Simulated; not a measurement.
**What strain does to PSb (buckled honeycomb monolayer)**

PSb as a buckled honeycomb monolayer, relaxed with r2SCAN. The sheet's in-plane cell has a = 3.715 Å, b = 3.715 Å (γ = 120.0°), and its outermost atoms lie 1.41 Å apart along the normal. P is surrounded by 3 Sb at 2.57 Å; Sb is surrounded by 3 P at 2.57 Å.

The axes x, y and z are those of this cell:
```yaml
crystal:
  lattice:
    - [3.71462, 0.00000, 0.00000]
    - [-1.85731, 3.21695, 0.00000]
    - [0.00000, 0.00000, 26.48972]
  atoms:
    - { symbol: P, position: [0.33333, 0.66667, 0.31956] }
    - { symbol: Sb, position: [0.66667, 0.33333, 0.37297] }
```
Two periodic directions, a and b.

Unstrained: PBE gives an indirect gap of 1.786 eV, from Γ to Γ–M (0.67 of the way from Γ); the least direct gap is 2.045 eV at Γ–M (0.60 of the way from Γ). The r2SCAN gap is indirect, 2.072 eV (Γ to Γ–M (0.67 of the way from Γ)), below the direct gap of 2.325 eV at Γ–M (0.60 of the way from Γ). HSE06 gives an indirect gap of 2.404 eV, from Γ to Γ–M (0.67 of the way from Γ); the least direct gap is 2.723 eV at Γ–M (0.60 of the way from Γ). Meshes: PBE 12×12×1, r2SCAN 12×12×1, HSE06 6×6×1. Strains are changes of length per length. After each strain the atoms were relaxed again with r2SCAN in this cell and within any symmetry left, so distortions that break it or need a larger cell weren't tested; points keep the names that they have in the unstrained zone. Spin-unpolarised throughout. Whether this structure exists isn't addressed.

Changes of the least gap in eV (an overlap counts as a negative gap):
```tsv
strain	area change (%)	space group	PBE	r2SCAN	HSE06	energy rise, r2SCAN (meV/atom)
in-plane biaxial +5.0 %	+10.3	–	-0.443	-0.400	-0.350	53.6
in-plane biaxial +1.0 %	+2.0	–	0.000	–	–	–
uniaxial +4.0 % along x	+4.0	–	-0.286	–	–	–
in-plane biaxial -5.0 %	-9.8	–	-0.713	-0.786	-0.783	67.3
```

In-plane biaxial +5.0 %. HSE06: the gap goes from 2.404 to 2.054 eV (-0.350 eV); the edges go from Γ → Γ–M (0.67) to (-0.104, 0.198, 0) → Γ; with r2SCAN the top three valence levels at Γ, grouped 2+1 from the top over 240 meV, become 1+2 over 602 meV. Stress change with r2SCAN, compression positive: xx -2.58, yy -2.58 N/m.

In-plane biaxial +1.0 %. PBE: the gap goes from 1.786 to 1.786 eV (0.000 eV); the edges go from Γ → Γ–M (0.67) to (-0.135, 0.266, 0) → Γ–M (0.66); with PBE the top three valence levels at Γ, grouped 2+1 from the top over 266 meV, become 2+1 over 84 meV. Stress change with PBE, compression positive: xx -0.58, yy -0.58 N/m.

Uniaxial +4.0 % along x, other directions held. PBE: the gap goes from 1.786 to 1.500 eV (-0.286 eV); the edges go from Γ → Γ–M (0.67) to (-0.094, 0.255, 0) → Γ–M (0.66); with PBE the top three valence levels at Γ, grouped 2+1 from the top over 266 meV, become 1+1+1 over 302 meV. Stress change with PBE, compression positive: xx -1.75, yy -0.40 N/m.

In-plane biaxial -5.0 %. HSE06: the gap goes from 2.404 to 1.621 eV (-0.783 eV); the edges go from Γ → Γ–M (0.67) to Γ → K; with r2SCAN the top three valence levels at Γ, grouped 2+1 from the top over 240 meV, become 2+1 over 1390 meV. Stress change with r2SCAN, compression positive: xx +4.03, yy +4.03 N/m.

Spin-orbit coupling is left out, which matters wherever the heavy atoms make up the band edges.

Where an edge lies off the special points, it is a point of the mesh or the k point where a search put PBE's edge or least direct gap, reused for the other functionals, whose own edges may lie a little apart.

Coordinates of k points refer to the reciprocal vectors of the primitive cell of the runs.

The meshes of the hybrids are coarse, so their gaps aren't converged to the digits shown.

For some runs the program warns that the potential is rough where the density is thin, which bears on empty states near the vacuum.

The splittings at Γ are without spin-orbit coupling, which is tenths of an eV in such compounds, regroups them and changes the shifts of the gap.

Wall time of the runs with 2 atoms in the input: PBE single point (5 runs), 2.9 to 6.1 s each; r2SCAN single point (3 runs), 6.7 to 8.7 s each; HSE06 single point (3 runs), 53 to 73 s each. They ran on 4 threads of Arm Neoverse V2. Launch command: `dft run input.yaml --threads 4 --pin off --max-ram 5529MiB --backend cpu --events-out ev --progress --plain --runs-dir out`. This isn't a like-for-like benchmark. The hosts were shared with other jobs. The program was a development build.
